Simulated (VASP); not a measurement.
Here is a VASP 6.6.1 calculation.

File INCAR:

```
  ALGO = Normal
  DIPOL = 0.5 0.5 0.500
  EDIFF = 1E-6
  EDIFFG = -0.01
  ENCUT = 520
  GGA = PE
  IBRION = 2
  IDIPOL = 3
  ISIF = 2
  ISMEAR = 0
  KPAR = 2
  LASPH = True
  LCHARG = False
  LDIPOL = True
  LREAL = False
  LWAVE = False
  NELM = 120
  NSW = 90
  PREC = Accurate
  SIGMA = 0.03
```

KPOINTS

```
k-points
0
Gamma
  8 8 1
```

Contents of POSCAR:

```
NaF
1.0
    3.3190602400      0.0000000000      0.0000000000
    0.0000000000      3.3190602400      0.0000000000
    0.0000000000      0.0000000000     21.0407900000
Na F
4 4
Direct
    0.0000000000      0.0000000000      0.3326871300
    0.5000000000      0.5000000000      0.4442290400
    0.0000000000      0.0000000000      0.5557709600
    0.5000000000      0.5000000000      0.6673128700
    0.5000000000      0.5000000000      0.3326871300
    0.0000000000      0.0000000000      0.4442290400
    0.5000000000      0.5000000000      0.5557709600
    0.0000000000      0.0000000000      0.6673128700
```

Potentials or basis: VASP PAW PBE potentials, release 64 (Na_pv, F).

Launch:

```bash
$ cat potpaw_PBE.64/Na_pv/POTCAR potpaw_PBE.64/F/POTCAR > POTCAR
$ mpirun -np 2 vasp_std > vasp.out
```

(1) What does it give for the energy gained by relaxing?

(2) Predict the band gap on the k mesh.

Answers

(1) 0.3 meV/atom.

(2) 5.62 eV, direct.

Timing: the PBE relaxation behind this (8 atoms in its input) took 7.4 min on 2 MPI ranks of AMD EPYC 7R43 (Zen 3). The host was shared, so the time is rough.
